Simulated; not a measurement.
Method: DFT PBE, scalar-relativistic, plane waves, PAW. Cutoff 420 eV, Γ-centred meshes of about 0.25 Å⁻¹ or finer for metals and 0.3 Å⁻¹ for insulators (2π included), Gaussian smearing. Collinear spin where magnetic atoms keep a moment.

Temperature and zero-point effects are left out.

Two forms of Mg3MnP3 were relaxed alike.

A. (ferromagnetic moments up to 3.7 μB)

```
CELL_PARAMETERS angstrom
3.29228 0.00000 0.00000
0.00000 4.05795 0.00000
0.00000 0.00000 10.69968
ATOMIC_POSITIONS crystal
Mg 0.00000 0.00000 0.00000
Mg 0.50000 0.50000 0.24099
Mg 0.50000 0.50000 0.75901
Mn 0.00000 0.00000 0.50000
P 0.50000 0.50000 0.00000
P 0.00000 0.00000 0.28407
P 0.00000 0.00000 0.71593
```

B. (ferromagnetic moments up to 3.5 μB)

```
CELL_PARAMETERS angstrom
5.75381 0.00000 0.00000
-2.87691 4.98295 0.00000
0.00000 0.00000 4.41879
ATOMIC_POSITIONS crystal
Mg 0.50000 0.00000 0.50000
Mg 0.00000 0.50000 0.50000
Mg 0.50000 0.50000 0.50000
Mn 0.00000 0.00000 0.00000
P 0.33333 0.66667 0.00000
P 0.66667 0.33333 0.00000
P 0.00000 0.00000 0.50000
```

Problem. Which form is favoured at zero pressure, and by what margin per atom?

Solution. A is lower, by 169 meV/atom. A has space group Pmmm (No. 47), 20.4 Å³/atom and no gap on its mesh; B has space group P6/mmm (No. 191), 18.1 Å³/atom and no gap. Counting P atoms around Mg and Mn (those within 1.25 times the shortest such distance or 1.15 times the sum of covalent radii; a plus sign parts nearer from farther groups; a slash parts the counts of unlike sites), A has Mg 5/4+2, Mn 2 and B has Mg 6, Mn 2. The lower one is the more open, so pressure narrows the difference. Both come from trial cells of a structure search, whose lowest cell (Pm-3m, 19.6 Å³/atom) lies 21 meV/atom below the lower of the two.

Another magnetic order may lie lower. Cells relaxed within their symmetry can be saddle points. Some structure types and database cells were kept out of the candidates from the start, so a known form may be missing.

Time and hardware: 3 of the runs behind this (PBE cell relaxation; inputs of 7 atoms) needed 36 s to 6.5 min of wall time each, on one thread of Arm Neoverse V1. Launch command: `dft run input.yaml --threads 1 --pin off --max-ram 2560MiB --backend cpu --events-out ev --progress --plain --runs-dir out`. The hosts were shared, so the times are rough. The program was a development build.
